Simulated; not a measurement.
# How the conductance of Os/LiF/Al changes with thickness, part 2 of 6

Wanted: T(E), the conductance and its decay constant for Os/LiF/Al. The lower electrode is Os hcp(0001), the upper one Al fcc(111); the barrier is LiF rock salt(111) (F and F faces). In the first transport cell, after relaxation, the nearest pair of electrode and barrier is Os–F at 2.11 Å, along the normal, at the lower face and Al–F at 1.87 Å, along the normal, at the upper one. All share a net of side 2.75 Å, which strains the lower electrode by +0.0 %, the upper one by -3.7 % and the barrier by -4.5 %, against typed lattice constants near PBE's. The first steps treat the bulk electrodes alone.

PBE DFT, plane waves, PAW files (the session's first sound run).

So far. Step 2 (Layer spacing of the electrode, 2 atoms, electrode Os …): Little changed from the start: no atom moved by 0.005 Å and no cell edge by 0.1 %.

### 3. Layer spacing of the electrode, 3 atoms, electrode Al fcc(111)

System of this step: Al. It takes space group R-3m (No. 166, trigonal). Conventional cell: a = 2.750 Å, b = 2.750 Å, c = 7.180 Å, α = 90.00°, β = 90.00°, γ = 120.00°. Nearest to Al lie 12 Al at 2.75 to 2.87 Å.

The electrode is held to the junction's net and relaxed along the normal; its spacing is used for the ideal lead layers.

input.yaml reads:

```yaml
crystal:
  lattice:
    - [2.75, 0.0, 0.0]
    - [-1.375, 2.3815698604, 0.0]
    - [0.0, 0.0, 7.1804571915]
  atoms:
    - { symbol: Al, position: [0.0, 0.0, 0.0] }
    - { symbol: Al, position: [0.3333333333, 0.6666666667, 0.3333333333] }
    - { symbol: Al, position: [0.6666666667, 0.3333333333, 0.6666666667] }
kpoints:
  mp_grid: { grid: [18, 18, 4] }
scf:
  occupations: { method: fermi_dirac, width: 0.1 }
  max_iter: 150
hamiltonian:
  xc: pbe
relax:
  f_tol: 0.01
  max_steps: 40
  cell: { fix: [a, b, angles] }
```

On the command line:

```sh
dft run input.yaml --threads 4 --pin off --max-ram 12288MiB --backend cpu --events-out ev --progress --plain --runs-dir out
```

Numbers of over 12 decimals in the logs are rounded to 6 here.

Log:

```text
[...]
Crystal: 3 atoms, lattice volume = 47.027 Å³
Basis set: ecut = 420 eV, 905 PW (Γ), exchange–correlation on 40×40×96 points (8 copies of the dense FFT grid, shifted against one another)
Bands: 9, of which v1, the nominal top of the filled ones, is band 5 counted from 1 (4 counted from 0)
Symmetry: 36 space group operations
[...]
k-points: 138 of 1296
[...]
SCF iter   1: F=—  HF=-1612.450743 eV  |F-HF|=—  |Δ(HF+E_count)|=         —  Δρ=9.36e-4  dr2=3.99e-4  ethr=1.77e-3  ⟨swp⟩=6.1  Hψ=22409  notcnv=0  defer=23
automatic band count: the SCF goes on with 13 bands, as 9 were too few: the levels above may hold too much charge
[...]
SCF iter   2: F=—  HF=-1612.450715 eV  |F-HF|=—  |Δ(HF+E_count)|=   2.80e-5  Δρ=5.66e-4  dr2=1.54e-4  ethr=4.43e-6  ⟨swp⟩=1.4  Hψ=3018  notcnv=0  defer=34
[...]
SCF iter   6: F=-1612.450678 eV  HF=-1612.450678 eV  |F-HF|=0.00e0  |Δ(HF+E_count)|=  6.73e-11  Δρ=4.38e-8  dr2=6.14e-13  ethr=1.00e-12  ⟨swp⟩=1.0  Hψ=3894  notcnv=0
SCF 1 converged in 6 iterations: F = -1612.450678 eV  dr2 = 6.14e-13
[...]
relax step   1: F+E_penalty+E_count = -1612.45067841 eV  Δ(F+E_penalty+E_count) = +0.000e0 eV  max|allowed force component| = 3.478e-28 eV/Å  Δτ_max = 0.0000 Å  P = +4.985 GPa  Ω = 47.027 Å³  fix = [a, b, alpha, beta, gamma]  reactions: a +6.924, b +6.924 GPa  (6 SCF iters, dr2 threshold 1.00e-7 eV, accepted)
Crystal: 3 atoms, lattice volume = 47.371 Å³
Basis set: ecut = 420 eV, 931 PW (Γ), exchange–correlation on 40×40×96 points (8 copies of the dense FFT grid, shifted against one another)
Bands: 13, of which v1, the nominal top of the filled ones, is band 5 counted from 1 (4 counted from 0)
[...]
SCF iter   6: F=-1612.452241 eV  HF=-1612.452241 eV  |F-HF|=9.09e-13  |Δ(HF+E_count)|=  1.36e-12  Δρ=1.49e-9  dr2=7.07e-16  ethr=1.00e-12  ⟨swp⟩=1.0  Hψ=4140  notcnv=0
SCF 2 converged in 6 iterations: F = -1612.452241 eV  dr2 = 7.07e-16
relax step   2: F+E_penalty+E_count = -1612.45224092 eV  Δ(F+E_penalty+E_count) = -1.563e-3 eV  max|allowed force component| = 1.403e-27 eV/Å  Δτ_max = 0.0000 Å  P = +4.397 GPa  Ω = 47.371 Å³  energy of the carried Pulay correction = -1.529e-4 eV  fix = [a, b, alpha, beta, gamma]  reactions: a +6.349, b +6.349 GPa  (6 SCF iters, dr2 threshold 3.00e-7 eV, accepted)
Crystal: 3 atoms, lattice volume = 47.649 Å³
[...]
SCF iter   6: F=-1612.452535 eV  HF=-1612.452535 eV  |F-HF|=2.27e-13  |Δ(HF+E_count)|=  1.36e-12  Δρ=1.68e-9  dr2=8.23e-16  ethr=1.00e-12  ⟨swp⟩=1.0  Hψ=4140  notcnv=0
SCF 3 converged in 6 iterations: F = -1612.452535 eV  dr2 = 8.23e-16
relax step   3: F+E_penalty+E_count = -1612.45253534 eV  Δ(F+E_penalty+E_count) = -2.944e-4 eV  max|allowed force component| = 6.224e-28 eV/Å  Δτ_max = 0.0000 Å  P = +3.945 GPa  Ω = 47.649 Å³  energy of the carried Pulay correction = -2.756e-4 eV  fix = [a, b, alpha, beta, gamma]  reactions: a +5.927, b +5.927 GPa  (6 SCF iters, dr2 threshold 3.00e-7 eV, accepted)
Basis set: ecut = 420 eV, 931 PW (Γ), exchange–correlation on 40×40×100 points (8 copies of the dense FFT grid, shifted against one another)
[...]
SCF iter   7: F=-1612.452851 eV  HF=-1612.452851 eV  |F-HF|=4.55e-13  |Δ(HF+E_count)|=  4.55e-13  Δρ=6.40e-12  dr2=1.77e-20  ethr=1.00e-12  ⟨swp⟩=1.0  Hψ=4140  notcnv=0
SCF 4 converged in 7 iterations: F = -1612.452851 eV  dr2 = 1.77e-20
relax step   4: F+E_penalty+E_count = -1612.45285130 eV  Δ(F+E_penalty+E_count) = -3.160e-4 eV  max|allowed force component| = 1.754e-24 eV/Å  Δτ_max = 0.0000 Å  P = +3.954 GPa  Ω = 47.649 Å³  fix = [a, b, alpha, beta, gamma]  reactions: a +5.933, b +5.933 GPa  stress off target by 2.50e-3 GPa on what of the cell is left free  SCF on the basis re-selected at this cell (its energy is not comparable with the rows above)  (7 SCF iters)
[...]
SCF converged after 7 iterations
Free energy (F): -1612.452851 eV
[...]
Internal energy: -1612.413946 eV  (E = F + TS)
E sigma→0 (E₀):  -1612.433399 eV
Entropy (-TS):   -0.038905 eV (-12.968 meV/atom)
Fermi energy:    8.335715 eV
[...]
--- Stress (GPa, compression-positive) ---
        5.932865       0.000000       0.000000
        0.000000       5.932865      -0.000000
        0.000000      -0.000000      -0.002499
  P = ⅓ Tr σ = 3.9544 GPa (39.544 kbar)
--- Relaxed structure (3 steps of the walk, 3 accepted, 1 SCFs on fresh bases) ---
[...]
cell:  # Å, volume = 47.6489 Å³
    - [2.750000, 0, 0]
    - [-1.375000, 2.381570, 0]
    - [0, 0, 7.275404]
  atoms:
    - { symbol: Al, position: [0, 0, 0] }
    - { symbol: Al, position: [0.333333, 0.666667, 0.333333] }
    - { symbol: Al, position: [0.666667, 0.333333, 0.666667] }
```

Elapsed: 3.3 s, on 4 threads of Arm Neoverse V2, shared host; peak memory 0.36 GiB.

Relaxation path:

```
step  energy less that of the first step (eV)  largest force component (eV/Å)  pressure (GPa)  volume (Å³)
   1                                   0.0000                          0.0000            4.98        47.03
   2                                  -0.0016                          0.0000            4.40        47.37
   3                                  -0.0019                          0.0000            3.95        47.65
  4*                                  -0.0022                          0.0000            3.95        47.65
```

Relaxation steps marked * repeat the geometry before them on a plane-wave basis chosen anew for their cell, so energy and pressure can jump there.

Forces are held to the 36 operations that the run works with; a distortion that breaks them can't arise in this run.

```
conventional cell, symmetrised  before  after  change
                         a (Å)   2.750  2.750  -0.0 %
                         b (Å)   2.750  2.750  -0.0 %
                         c (Å)   7.180  7.275  +1.3 %
              volume (Å³/atom)   15.68  15.88  +1.3 %
```

The relaxed structure:

```xyz
3
Lattice="2.7500 0.0000 0.0000 -1.3750 2.3816 0.0000 0.0000 0.0000 7.2754" Properties=species:S:1:pos:R:3 pbc="T T T"
Al    0.0000    0.0000    0.0000
Al    0.0000    1.5877    2.4251
Al    1.3750    0.7939    4.8503
```

This step gave:

- free energy: -1612.4529 eV
- Fermi energy: 8.336 eV
- pressure: 3.954 GPa

### 4. Relaxing the interfaces

System of this step: Os/LiF/Al. The cell holds 17 atoms: 4 Os, 5 F, 4 Li and 4 Al. Its edges and angles: a = 2.750 Å, b = 2.750 Å, c = 43.287 Å, α = 90.0°, β = 90.0°, γ = 120.0°. Vacuum lies along c.

Tunnelling depends exponentially on distance, so the interfaces are relaxed first. A short slab in vacuum serves: only the barrier and the layers next to it are taken over, and later cells can add or drop layers in the barrier's middle. The dipole correction removes the field that unlike faces would set up across the vacuum.

input.yaml reads:

```yaml
crystal:
  lattice:
    - [2.75, 0.0, 0.0]
    - [-1.375, 2.3815698604, 0.0]
    - [0.0, 0.0, 43.2871795685]
  atoms:
    - { symbol: Os, position: [0.0, 0.0, 0.1848122257] }
    - { symbol: Os, position: [0.33333333, 0.66666667, 0.2350580496] }
    - { symbol: Os, position: [0.0, 0.0, 0.2853038734] }
    - { symbol: Os, position: [0.33333333, 0.66666667, 0.3355496973] }
    - { symbol: F, position: [0.33333333, 0.66666667, 0.3831388454] }
    - { symbol: Li, position: [0.66666667, 0.33333333, 0.4111255451] }
    - { symbol: F, position: [0.0, 0.0, 0.4391122449] }
    - { symbol: Li, position: [0.33333333, 0.66666667, 0.4670989446] }
    - { symbol: F, position: [0.66666667, 0.33333333, 0.4950856443] }
    - { symbol: Li, position: [0.0, 0.0, 0.5230723441] }
    - { symbol: F, position: [0.33333333, 0.66666667, 0.5510590438] }
    - { symbol: Li, position: [0.66666667, 0.33333333, 0.5790457436] }
    - { symbol: F, position: [0.0, 0.0, 0.6070324433] }
    - { symbol: Al, position: [0.0, 0.0, 0.6493082399] }
    - { symbol: Al, position: [0.33333333, 0.66666667, 0.7046014181] }
    - { symbol: Al, position: [0.66666667, 0.33333333, 0.7598945962] }
    - { symbol: Al, position: [0.0, 0.0, 0.8151877743] }
kpoints:
  mp_grid: { grid: [12, 12, 1] }
scf:
  occupations: { method: fermi_dirac, width: 0.1 }
  max_iter: 150
hamiltonian:
  xc: pbe
efield:
  axis: 3
  dipole_correction: true
relax:
  f_tol: 0.04
  max_steps: 60
output:
  forces: true
```

Log:

```text
[...]
Crystal: 17 atoms, lattice volume = 283.501 Å³
Basis set: ecut = 420 eV, 5563 PW (Γ), exchange–correlation on 40×40×600 points (8 copies of the dense FFT grid, shifted against one another)
Bands: 79, of which v1, the nominal top of the filled ones, is band 62 counted from 1 (61 counted from 0)
Symmetry: 6 space group operations
[...]
k-points: 19 of 144 (time reversal used)
[...]
SCF iter   1: F=—  HF=-52559.951141 eV  |F-HF|=—  |Δ(HF+E_count)|=         —  Δρ=1.98e-2  dr2=1.83e2  ethr=1.77e-3  p=0.102 e·Å  D=6.53e-2 V/Å  ΔV_dip=-2.83 eV  dr2_dipole=2.64e2  V_vac-E_F(+/−)=3.11/5.95 eV  ⟨swp⟩=8.6  Hψ=7123  notcnv=0  defer=38
efield: sawtooth ramp at fractional position 0.9500 (placed from the atoms, in the widest stretch of the axis that holds none; the zero of the levels goes with the place), width 0.1000; the density the first Hamiltonian is built on has a dipole p = 0.102 e·Å; the dipole correction subtracts the counter field D = 6.53e-2 V/Å, which shifts the + side's vacuum level by -2.83 eV against the − side's; the planar-averaged density in the ramp window peaks in size at 2.4e-4 e/Å³
[...]
SCF iter   2: F=—  HF=-52559.185290 eV  |F-HF|=—  |Δ(HF+E_count)|=   7.66e-1  Δρ=8.32e-3  dr2=1.65e1  ethr=1.77e-3  p=0.054 e·Å  D=3.43e-2 V/Å  ΔV_dip=-1.48 eV  dr2_dipole=2.00e1  V_vac-E_F(+/−)=3.88/5.36 eV  ⟨swp⟩=2.1  Hψ=1949  notcnv=0  defer=57
[...]
SCF iter   7: F=-52559.093350 eV  HF=-52559.093353 eV  |F-HF|=2.39e-6  |Δ(HF+E_count)|=   3.14e-7  Δρ=2.63e-5  dr2=2.25e-6  ethr=3.25e-8  p=0.051 e·Å  D=3.23e-2 V/Å  ΔV_dip=-1.40 eV  dr2_dipole=6.60e-7  V_vac-E_F(+/−)=3.91/5.31 eV  ⟨swp⟩=4.2  Hψ=4430  notcnv=0
SCF 1 converged in 7 iterations: F = -52559.093350 eV  dr2 = 2.25e-6
[...]
relax step   1: F+E_penalty+E_count = -52559.09335040 eV  Δ(F+E_penalty+E_count) = +0.000e0 eV  max|allowed force component| = 1.661e0 eV/Å  Δτ_max = 0.0000 Å  (7 SCF iters, dr2 threshold 4.00e-5 eV, accepted)
[...]
SCF iter   1: F=—  HF=-52559.210561 eV  |F-HF|=—  |Δ(HF+E_count)|=         —  Δρ=1.04e-2  dr2=2.38e0  ethr=1.96e-3  p=0.051 e·Å  D=3.23e-2 V/Å  ΔV_dip=-1.40 eV  dr2_dipole=3.73e-1  V_vac-E_F(+/−)=3.91/5.31 eV  ⟨swp⟩=1.0  Hψ=5503  notcnv=0  defer=40
efield: sawtooth ramp at fractional position 0.9500 (handed on by an earlier solve), width 0.1000; the density the first Hamiltonian is built on has a dipole p = 0.051 e·Å; the dipole correction subtracts the counter field D = 3.23e-2 V/Å, which shifts the + side's vacuum level by -1.40 eV against the − side's; the planar-averaged density in the ramp window peaks in size at 1.8e-5 e/Å³
[...]
SCF iter   2: F=—  HF=-52559.202205 eV  |F-HF|=—  |Δ(HF+E_count)|=   8.36e-3  Δρ=6.12e-3  dr2=3.12e-1  ethr=1.94e-3  p=0.042 e·Å  D=2.69e-2 V/Å  ΔV_dip=-1.16 eV  dr2_dipole=2.22e-2  V_vac-E_F(+/−)=3.90/5.07 eV  ⟨swp⟩=2.3  Hψ=2515  notcnv=0  defer=38
[...]
SCF iter   6: F=-52559.129815 eV  HF=-52559.129834 eV  |F-HF|=1.96e-5  |Δ(HF+E_count)|=   1.67e-5  Δρ=6.27e-5  dr2=2.53e-5  ethr=8.13e-8  p=0.047 e·Å  D=2.99e-2 V/Å  ΔV_dip=-1.30 eV  dr2_dipole=7.13e-6  V_vac-E_F(+/−)=3.91/5.20 eV  ⟨swp⟩=3.1  Hψ=5616  notcnv=0
SCF 2 converged in 6 iterations: F = -52559.129815 eV  dr2 = 2.53e-5
relax step   2: F+E_penalty+E_count = -52559.12981463 eV  Δ(F+E_penalty+E_count) = -3.646e-2 eV  max|allowed force component| = 1.524e0 eV/Å  Δτ_max = 0.1948 Å  (6 SCF iters, dr2 threshold 1.00e-4 eV, accepted)
[...]
SCF iter   6: F=-52559.233720 eV  HF=-52559.233730 eV  |F-HF|=9.34e-6  |Δ(HF+E_count)|=   5.47e-6  Δρ=2.57e-5  dr2=8.48e-6  ethr=7.60e-8  p=0.049 e·Å  D=3.12e-2 V/Å  ΔV_dip=-1.35 eV  dr2_dipole=2.22e-6  V_vac-E_F(+/−)=3.90/5.25 eV  ⟨swp⟩=4.0  Hψ=4082  notcnv=0
SCF 3 converged in 6 iterations: F = -52559.233720 eV  dr2 = 8.48e-6
relax step   3: F+E_penalty+E_count = -52559.23372048 eV  Δ(F+E_penalty+E_count) = -1.039e-1 eV  max|allowed force component| = 3.390e-1 eV/Å  Δτ_max = 0.0818 Å  (6 SCF iters, dr2 threshold 1.00e-4 eV, accepted)
[...]
relax step   4: F+E_penalty+E_count = -52559.23825955 eV  Δ(F+E_penalty+E_count) = -4.539e-3 eV  max|allowed force component| = 3.949e-1 eV/Å  Δτ_max = 0.0572 Å  (6 SCF iters, dr2 threshold 7.18e-6 eV, accepted)
[...]
relax step   5: F+E_penalty+E_count = -52559.25193731 eV  Δ(F+E_penalty+E_count) = -1.368e-2 eV  max|allowed force component| = 4.772e-2 eV/Å  Δτ_max = 0.0614 Å  (6 SCF iters, dr2 threshold 9.74e-6 eV, accepted)
SCF iter   1: F=—  HF=-52559.252690 eV  |F-HF|=—  |Δ(HF+E_count)|=         —  Δρ=6.25e-4  dr2=3.47e-3  ethr=3.46e-5  p=0.049 e·Å  D=3.15e-2 V/Å  ΔV_dip=-1.36 eV  dr2_dipole=5.62e-4  V_vac-E_F(+/−)=3.90/5.26 eV  ⟨swp⟩=2.1  Hψ=2817  notcnv=0  defer=71
[...]
SCF iter   7: F=-52559.252237 eV  HF=-52559.252237 eV  |F-HF|=7.93e-10  |Δ(HF+E_count)|=   2.50e-8  Δρ=1.16e-6  dr2=7.82e-9  ethr=8.13e-11  p=0.049 e·Å  D=3.16e-2 V/Å  ΔV_dip=-1.37 eV  dr2_dipole=3.70e-11  V_vac-E_F(+/−)=3.89/5.26 eV  ⟨swp⟩=4.4  Hψ=4424  notcnv=0
SCF 6 converged in 7 iterations: F = -52559.252237 eV  dr2 = 7.82e-9
relax step   6: F+E_penalty+E_count = -52559.25223671 eV  Δ(F+E_penalty+E_count) = -2.994e-4 eV  max|allowed force component| = 2.247e-2 eV/Å  Δτ_max = 0.0081 Å  (7 SCF iters, accepted)
SCF converged after 7 iterations
Free energy (F): -52559.252237 eV
[...]
Internal energy: -52559.072522 eV  (E = F + TS)
E sigma→0 (E₀):  -52559.162380 eV
Entropy (-TS):   -0.179714 eV (-10.571 meV/atom)
Fermi energy:    7.006216 eV
Dipole field:    D = 0.031596 V/Å  (p = 0.049502 e·Å, saw-weighted, corrected)
Work function:   Φ+ = 3.8924 eV   Φ− = 5.2602 eV
Levels:          The Fermi level and band energies are counted from a zero that moves with the ramp; work functions are not
[...]
--- Forces (eV/Å), atoms counted from 1 ---
  atom   1  Os     0.00000000     0.00000000    -0.00022904
  atom   2  Os     0.00000000    -0.00000000    -0.00086006
  atom   3  Os     0.00000000     0.00000000     0.00261422
  atom   4  Os     0.00000000    -0.00000000    -0.00470536
  atom   5  F      0.00000000     0.00000000     0.00291192
  atom   6  Li     0.00000000     0.00000000    -0.00313315
  atom   7  F     -0.00000000     0.00000000     0.00258964
  atom   8  Li     0.00000000     0.00000000    -0.00519695
  atom   9  F      0.00000000     0.00000000     0.00942663
  atom  10  Li     0.00000000     0.00000000    -0.00238961
  atom  11  F      0.00000000     0.00000000     0.00202206
  atom  12  Li     0.00000000     0.00000000    -0.00636455
  atom  13  F      0.00000000    -0.00000000     0.02246960
  atom  14  Al     0.00000000    -0.00000000    -0.01785189
  atom  15  Al     0.00000000    -0.00000000     0.00017392
  atom  16  Al    -0.00000000    -0.00000000     0.00025630
  atom  17  Al     0.00000000     0.00000000    -0.00174166
  max |Σ_I F_I| component: 7.97e-6 eV/Å
--- Relaxed structure (6 steps of the walk, 6 accepted, 0 SCFs on fresh bases) ---
  F+E_penalty+E_count = -52559.25223671 eV   max|allowed force component| = 2.247e-2 eV/Å
  atoms:
    - { symbol: Os, position: [1.0884539428725823e-17, 4.046487614773101e-17, 0.189759] }
    - { symbol: Os, position: [0.333333, 0.666667, 0.238694] }
    - { symbol: Os, position: [1.0884539428725854e-17, 4.04648761477311e-17, 0.289136] }
    - { symbol: Os, position: [0.333333, 0.666667, 0.337129] }
    - { symbol: F, position: [0.333333, 0.666667, 0.385853] }
    - { symbol: Li, position: [0.666667, 0.333333, 0.410880] }
    - { symbol: F, position: [1.088453942872585e-17, 4.0464876147731135e-17, 0.439640] }
    - { symbol: Li, position: [0.333333, 0.666667, 0.466222] }
    - { symbol: F, position: [0.666667, 0.333333, 0.494765] }
    - { symbol: Li, position: [1.0884539428726148e-17, 4.0464876147731424e-17, 0.521359] }
    - { symbol: F, position: [0.333333, 0.666667, 0.549939] }
    - { symbol: Li, position: [0.666667, 0.333333, 0.576661] }
    - { symbol: F, position: [1.0884539428725765e-17, 4.046487614773092e-17, 0.603971] }
    - { symbol: Al, position: [1.0884539428725873e-17, 4.046487614773112e-17, 0.647149] }
    - { symbol: Al, position: [0.333333, 0.666667, 0.703376] }
    - { symbol: Al, position: [0.666667, 0.333333, 0.757931] }
    - { symbol: Al, position: [1.0884539428725793e-17, 4.046487614773095e-17, 0.813022] }
```

Run time: 39 s. Hardware: 4 threads; peak memory 0.96 GiB; 2.6 min of CPU time.

This run has no spin polarisation although its electron count is odd.

Step by step:

```
step  energy less that of the first step (eV)  largest force component (eV/Å)
   1                                   0.0000                          1.6612
   2                                  -0.0365                          1.5240
   3                                  -0.1404                          0.3390
   4                                  -0.1449                          0.3949
   5                                  -0.1586                          0.0477
   6                                  -0.1589                          0.0225
```

The run keeps the 6 symmetry operations that it works with, so distortions that break them were not tested.

The atoms that moved most (Å):

```
atom     dx     dy      dz  length
 Os1  0.000  0.000   0.214   0.214
 Os3  0.000  0.000   0.166   0.166
 Os2  0.000  0.000   0.157   0.157
 F13  0.000  0.000  -0.133   0.133
  F5  0.000  0.000   0.117   0.117
Li12  0.000  0.000  -0.103   0.103
Al17  0.000  0.000  -0.094   0.094
Al14  0.000  0.000  -0.093   0.093
```

This step gave:

```yaml
free_energy: -52559.2522 eV
fermi_energy: 7.006 eV
work_function_upper_face: 3.892 eV
work_function_lower_face: 5.260 eV
dipole_moment: 0.04950 e·Å
dipole_field: 0.03160 V/Å
```

The largest force component on a free atom ends at 0.022 eV/Å. The work functions of the outer faces are 5.26 and 3.89 eV.

(Continued in part 3 of 6.)

[Logs are printed without paths, hosts, clocks, repeated set-up lines and the standing remarks that a program may print on its own settings, such as how far it seeks lower states.]

[Hosts, paths, dates, database ids (printed as entryN), source tags and the programs' standing remarks are cut or masked in the printed files.]
